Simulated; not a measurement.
# CaV₂O₄, relaxation

input.yaml:

```yaml
crystal:
  lattice:
    - [5.45817682, 0.0, 0.0]
    - [0.0, 3.69645137, 0.0]
    - [-1.36536924, 0.0, 6.79597067]
  atoms:
    - { symbol: O, position: [0.6377, 0.25, 0.0746] }
    - { symbol: O, position: [0.3623, 0.75, 0.9254] }
    - { symbol: O, position: [0.1361, 0.25, 0.0713] }
    - { symbol: O, position: [0.8639, 0.75, 0.9287] }
    - { symbol: V, position: [0.3434, 0.25, 0.8882], spin: 2.0 }
    - { symbol: V, position: [0.6566, 0.75, 0.1118], spin: -2.0 }
    - { symbol: Ca, position: [0.7309, 0.25, 0.4273] }
    - { symbol: Ca, position: [0.2691, 0.75, 0.5727] }
    - { symbol: O, position: [0.5472, 0.25, 0.6968] }
    - { symbol: O, position: [0.4528, 0.75, 0.3032] }
    - { symbol: O, position: [0.0612, 0.25, 0.6934] }
    - { symbol: O, position: [0.9388, 0.75, 0.3066] }
    - { symbol: V, position: [0.8454, 0.25, 0.871], spin: 2.0 }
    - { symbol: V, position: [0.1546, 0.75, 0.129], spin: -2.0 }
kpoints:
  mp_grid: { grid: [4, 5, 3], shift: [0, 0, 0] }
magnetization:
  spin_polarized: true
scf:
  occupations: { method: fermi_dirac, width: 0.04 }
  lower_state_search: "off"
hamiltonian:
  pseudopotentials: { kind: paw }
  xc: pbe
basis:
  ecutwfc: 420
  fft_grid_basis: typed
relax:
  max_steps: 60
  cell: { p_target: 0.0 }
  f_tol: 0.03
output:
  forces: true
  stress: true
  eigenvalues: true
  populations: true
  elf: true
  write_potential: true
  volumetric_format: npy
  dos:
    e_range: [-12, 8]
    de: 0.05
    projected: { site_lists: { Ca: [Ca], O: [O], V: [V] } }
  bader: false
checkpoint:
  read: saved_state
```

Launch command:

```bash
dft run input.yaml --threads 2 --pin off --max-ram 4096MiB --backend cpu --events-out ev --progress --plain --runs-dir out
```

Origin of the cell: a known structure type with other elements, at an estimated volume, so it need not be a known compound.

The saved state is a converged single point of the same cell. Its moments changed on the way.

Steps («new basis» is an SCF on plane waves selected anew at the same cell):

| step | ΔF (meV/atom) | max force component (eV/Å) | P (GPa) | volume (Å³) | SCF iterations | step was |
| --- | --- | --- | --- | --- | --- | --- |
| 1 | 0.0 | 3.955 | 48.11 | 137.11 | 20 | accepted |
| 2 | -240.7 | 1.875 | 17.19 | 149.90 | 19 | accepted |
| 3 | -274.0 | 2.032 | 1.65 | 156.49 | 17 | accepted |
| 4 | -307.6 | 0.241 | 0.26 | 157.73 | 16 | accepted |
| 5 | -308.7 | 0.170 | 0.03 | 157.83 | 11 | accepted |
| 6 | -309.4 | 0.122 | -0.38 | 157.72 | 13 | accepted |
| 7 | -309.9 | 0.237 | 0.18 | 156.45 | 13 | accepted |
| 8 | -310.2 | 0.083 | 0.29 | 156.36 | 12 | accepted |
| 9 | -310.5 | 0.027 | -0.01 | 156.74 | 12 | accepted |
| 10 | -310.5 | 0.005 | 0.02 | 156.68 | 13 | accepted |
| 11 | -310.5 | 0.002 | -0.01 | 156.70 | 11 | accepted |
| 12 | -324.9 | 0.002 | 1.94 | 156.70 | 14 | new basis |
| 13 | -324.5 | 0.086 | -0.88 | 160.08 | 11 | accepted |
| 14 | -325.2 | 0.076 | 0.02 | 159.45 | 15 | accepted |
| 15 | -325.4 | 0.014 | 0.01 | 159.14 | 14 | accepted |
| 16 | -326.2 | 0.014 | 0.03 | 159.14 | 12 | new basis |
| 17 | -326.2 | 0.018 | 0.02 | 159.23 | 12 | accepted |
| 18 | -326.2 | 0.018 | 0.02 | 159.23 | 9 | new basis |

Before:

Space group P2_1/m (No. 11); the run's cell has a = 5.458 Å, b = 3.696 Å, c = 6.932 Å, α = 90.00°, β = 101.36°, γ = 90.00°. Shortest distances: O–V 1.83 Å, Ca–O 2.29 Å, O–O 2.45 Å, V–V 2.70 Å, Ca–V 2.83 Å, Ca–Ca 3.43 Å.

After:

Space group P2_1/m (No. 11); the run's cell has a = 5.693 Å, b = 4.024 Å, c = 7.106 Å, α = 90.00°, β = 101.97°, γ = 90.00°. Shortest distances: O–V 1.97 Å, Ca–O 2.32 Å, V–V 2.69 Å, O–O 2.74 Å, Ca–V 3.03 Å, Ca–Ca 3.57 Å.

```yaml
crystal:
  lattice:
    - [5.69253, 0.00000, -0.02004]
    - [0.00000, 4.02378, 0.00000]
    - [-1.44894, 0.00000, 6.95662]
  atoms:
    - { symbol: O, position: [0.65134, 0.25000, 0.08821] }
    - { symbol: O, position: [0.34866, 0.75000, 0.91179] }
    - { symbol: O, position: [0.14426, 0.25000, 0.10394] }
    - { symbol: O, position: [0.85574, 0.75000, 0.89606] }
    - { symbol: V, position: [0.33257, 0.25000, 0.89752] }
    - { symbol: V, position: [0.66743, 0.75000, 0.10248] }
    - { symbol: Ca, position: [0.72440, 0.25000, 0.42701] }
    - { symbol: Ca, position: [0.27560, 0.75000, 0.57299] }
    - { symbol: O, position: [0.53836, 0.25000, 0.69222] }
    - { symbol: O, position: [0.46164, 0.75000, 0.30778] }
    - { symbol: O, position: [0.05476, 0.25000, 0.68068] }
    - { symbol: O, position: [0.94524, 0.75000, 0.31932] }
    - { symbol: V, position: [0.85616, 0.25000, 0.87890] }
    - { symbol: V, position: [0.14384, 0.75000, 0.12110] }
```

```yaml
Free_energy_lowered_by: 326.2 meV/atom
Volume_change: 16.13 %
Final_pressure: 0.02 GPa
Relaxation_steps_listed: 18
Site_moments_at_the_end_small_spheres_which_read_low: V5 +1.2, V6 -1.2, V13 +1.2, V14 -1.2 μB
Total_moment: 0.00 μB
```

Caveats: the k mesh is coarse if the cell is a metal; the magnetic state was chosen at the start cell and may not be the lowest after relaxing; the relaxation held the start's symmetry, so the end may be a saddle point.

Time: 6.2 min on 2 threads of Intel(R) Xeon(R) 6975P-C (Granite Rapids), with other jobs on the host, peak memory 0.75 GiB, from a saved density.
